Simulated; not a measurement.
A WSe2 bilayer, stacking AA', relaxed with r2SCAN+rVV10: 3 runs, each a calculation of independent-particle optics. The sheet's in-plane cell has a = 3.299 Å, b = 3.299 Å (γ = 120.0°), and its outermost atoms lie 9.91 Å apart along the normal. W has 6 Se at 2.53 Å; Se has 3 W at 2.53 Å. (Calculated; spin-unpolarised; the phase may be known or hypothetical.)

```yaml
crystal:
  lattice:
    - [3.29926, 0.00000, 0.00000]
    - [-1.64963, 2.85725, 0.00000]
    - [0.00000, 0.00000, 44.81555]
  atoms:
    - { symbol: W, position: [0.33333, 0.66667, 0.23894] }
    - { symbol: Se, position: [0.66667, 0.33333, 0.27611] }
    - { symbol: Se, position: [0.66667, 0.33333, 0.20180] }
    - { symbol: W, position: [0.66667, 0.33333, 0.38584] }
    - { symbol: Se, position: [0.33333, 0.66667, 0.42298] }
    - { symbol: Se, position: [0.33333, 0.66667, 0.34867] }
```
The sheet repeats along a and b alone.

On meshes this coarse, single peaks can be features of the mesh. No local fields, no excitons; the zone sum runs over the cells of the mesh, and ε∞ includes the bands left out of the spectrum. Up to four peaks are listed, those above 15 % of the tallest and inside the complete range; the four can differ from row to row.

```
functional  k mesh  broadening (eV)  scissors (eV)  range (eV)  direct gap on the mesh before scissors (eV)  ε∞ xx  ε∞ yy  ε∞ zz  complete up to (eV)  tallest peaks of mean ε₂ (eV)
       PBE   6×6×1              0.1           0.00        0–13                                         1.54   5.26   5.26   3.45                 13.0            2.45 2.90 3.40 4.20
    r2SCAN   6×6×1              0.1           0.00        0–13                                         1.66   4.88   4.88   3.24                 13.0            2.60 3.05 3.55 4.50
```

Question: Estimate from these rows what the further settings give.
```
functional  k mesh  broadening (eV)    scissors (eV)  range (eV)
       PBE   6×6×1              0.1  0.46 (to HSE06)        0–13
```

Answer:

| functional | k mesh | broadening (eV) | scissors (eV) | range (eV) | direct gap on the mesh before scissors (eV) | ε∞ xx | ε∞ yy | ε∞ zz | complete up to (eV) | tallest peaks of mean ε₂ (eV) |
| --- | --- | --- | --- | --- | --- | --- | --- | --- | --- | --- |
| PBE | 6×6×1 | 0.1 | 0.46 (to HSE06) | 0–13 | 1.54 | 4.78 | 4.78 | 3.27 | 13.0 | 2.90 3.35 3.85 4.70 |

A sheet's ε refers to the whole height of the cell: ε − 1 falls as one over that height, zz lacks the depolarisation, and means are over the plane.

The fundamental gap is indirect (1.41 eV with PBE on 6×6×1); the table holds the direct one. The two differ by only 0.13 eV.

No spin-orbit coupling is included; it can move band edges with weight on the heavy atoms by tenths of an eV.

Timing: 3 timed runs behind this (inputs of 6 atoms) took 45 to 94 s of wall time each, on 4 threads of Intel Xeon Platinum 8175M (Skylake/Cascade Lake). Launch command: `dft run input.yaml --threads 4 --pin off --max-ram 5529MiB --backend cpu --events-out ev --progress --plain --runs-dir out`. The hosts were shared, and the program was a development build.
